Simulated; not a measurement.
# LaIr2Si2: the cost of one run

Computed with an electronic-structure code (DFT PBE, scalar-relativistic, plane waves, PAW, unless a step's input says otherwise).

2 further runs of the same task are left out: 2 that didn't finish.

**1. The system as given**

The structure is tetragonal, space group I4/mmm (No. 139). Conventional cell: a = 4.046 Å, b = 4.046 Å, c = 10.596 Å, α = 90.00°, β = 90.00°, γ = 90.00°. La (site symmetry 4/mmm) has 8 Si at 3.16 Å and 8 Ir at 3.33 Å as nearest neighbours. Around Ir (site symmetry -4m2) lie 4 Si at 2.41 Å. Si (site symmetry 4mm) has 4 Ir at 2.41 Å and 1 Si at 2.67 Å and 4 La at 3.16 Å as nearest neighbours.

Coordinates:

```xyz
5
Lattice="-2.0231 2.0231 5.2982 2.0231 -2.0231 5.2982 2.0231 2.0231 -5.2982" Properties=species:S:1:pos:R:3 pbc="T T T"
La    0.0000    0.0000    0.0000
Ir    0.0000    2.0231    2.6491
Ir    2.0231    0.0000    2.6491
Si    0.0000    0.0000    3.9630
Si    0.0000    0.0000    6.6333
```

**2. Full relaxation**

input.yaml reads:

```yaml
crystal:
  lattice:
    - [-2.023115074, 2.023115074, 5.2981577928]
    - [2.023115074, -2.023115074, 5.2981577928]
    - [2.023115074, 2.023115074, -5.2981577928]
  atoms:
    - { symbol: La, position: [0.0, 0.0, 0.0] }
    - { symbol: Ir, position: [0.75, 0.25, 0.5] }
    - { symbol: Ir, position: [0.25, 0.75, 0.5] }
    - { symbol: Si, position: [0.374, 0.374, 0.0] }
    - { symbol: Si, position: [0.626, 0.626, 0.0] }
basis:
  ecutwfc: 420
  ecutrho_ratio: 4
kpoints:
  mp_grid: { grid: [10, 10, 10] }
hamiltonian:
  xc: pbe
scf:
  occupations: { method: gaussian, width: 0.05 }
output:
  forces: true
  stress: true
  eigenvalues: true
relax:
  f_tol: 0.01
  max_steps: 60
  cell: { stress_tol: 0.04 }
```

On the command line:

```bash
$ dft run input.yaml --threads 4 --pin off --max-ram 7168MiB --backend cpu --events-out ev --progress --plain --runs-dir out
```

What time and memory should one allow on 4 threads of Arm Neoverse V1, shared host?

About 36 s, with a peak of 0.6 GiB.
